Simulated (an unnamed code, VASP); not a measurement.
**CdSe: VASP beside the unnamed code**

INCAR

```
SYSTEM = CdSe
ALGO = Normal
DIPOL = 0.5 0.5 0.500
EDIFF = 1E-6
ENCUT = 520
GGA = PE
IDIPOL = 3
ISIF = 2
ISMEAR = 0
LASPH = .True.
LCHARG = .True.
LDIPOL = .True.
LELF = .True.
LREAL = .False.
LVACPOTAV = .True.
LVHAR = .True.
LWAVE = .False.
NBANDS = 66
NELM = 100
PREC = Accurate
SIGMA = 0.03
```

File KPOINTS:

```
k-points
0
Gamma
  6 4 1
  0 0 0
```

Contents of POSCAR:

```
CdSe
1.0
    4.3815181346      0.0000000000      0.0000000000
    0.0000000000      6.1964023198      0.0000000000
    0.0000000000      0.0000000000     33.3309150999
Cd Se
6 6
Direct
    0.0000000000      0.0543966404      0.3517369260
    0.5000000000      0.4838398307      0.3970151718
    0.0000000000     -0.0131974205      0.4697121820
    0.5000000000      0.4868007248      0.5302879327
    0.0000000000     -0.0161641111      0.6029848568
    0.5000000000      0.5543921484      0.6482631287
    0.5000000000      0.2527611797      0.3300239422
    0.0000000000      0.7340735704      0.4033645528
    0.5000000000      0.2381358265      0.4650770159
    0.0000000000      0.7381345610      0.5349229246
    0.5000000000      0.2340697773      0.5966353159
    0.0000000000      0.7527572723      0.6699760578
```

Input for the unnamed code:

```yaml
crystal:
  lattice:
    - [4.3815181346, 0.0, 0.0]
    - [0.0, 6.1964023198, 0.0]
    - [0.0, 0.0, 33.3309150999]
  atoms:
    - { symbol: Cd, position: [0.0, 0.0543966404, 0.351736926] }
    - { symbol: Se, position: [0.5, 0.2527611797, 0.3300239422] }
    - { symbol: Cd, position: [0.5, 0.4838398307, 0.3970151718] }
    - { symbol: Se, position: [0.0, 0.7340735704, 0.4033645528] }
    - { symbol: Cd, position: [0.0, -0.0131974205, 0.469712182] }
    - { symbol: Se, position: [0.5, 0.2381358265, 0.4650770159] }
    - { symbol: Cd, position: [0.5, 0.4868007248, 0.5302879327] }
    - { symbol: Se, position: [0.0, 0.738134561, 0.5349229246] }
    - { symbol: Cd, position: [0.0, -0.0161641111, 0.6029848568] }
    - { symbol: Se, position: [0.5, 0.2340697773, 0.5966353159] }
    - { symbol: Cd, position: [0.5, 0.5543921484, 0.6482631287] }
    - { symbol: Se, position: [0.0, 0.7527572723, 0.6699760578] }
basis:
  ecutwfc: 420
kpoints:
  mp_grid: { grid: [6, 4, 1] }
hamiltonian:
  xc: pbe
  pseudopotentials: { kind: paw, paw: { folder: soft_1 } }
scf:
  occupations: { method: gaussian, width: 0.03 }
  n_extra_bands: 10
  max_iter: 160
output:
  forces: true
  eigenvalues: true
  write_density: true
  write_potential: true
  elf: true
  volumetric_format: npy
efield:
  axis: 3
  dipole_correction: true
```

Alike in both runs: task single point; functional PBE; k mesh 6 × 4 × 1; occupations gaussian, width 0.03 eV; no spin polarisation.

```csv
,VASP,unnamed code
version,VASP 6.6.1,unnamed code
potentials or method,"VASP PAW PBE potentials, release 64 (Cd, Se)","scalar-relativistic, plane waves, PAW"
plane-wave cutoff (eV),520,420
valence electrons in the cell,108,216
```

The unnamed code gave:

* gap on the k mesh at the Fermi level (eV): 1.12
* least direct gap on the mesh (eV): 1.12
* rms of the force components (eV/Å): 0.001

Task: Estimate VASP's values.

Result: gap on the k mesh at the Fermi level (eV): 1.12; least direct gap on the mesh (eV): 1.12; rms of the force components (eV/Å): 0.011.

The two sets of potentials don't hold the same shells in valence. The unnamed code warned: «xc_potential_rough_in_thin_density».

Run times:

- unnamed code: 41 s of wall time on 4 threads of an Intel Xeon Platinum 8259CL (Skylake/Cascade Lake), started by `dft run input.yaml --threads 4 --pin off --max-ram 10240MiB --backend cpu --events-out ev --progress --plain --runs-dir out`.

Each run was timed once on a shared host, so it is rough. A run may also have computed things that aren't shown. The unnamed code was a development build.
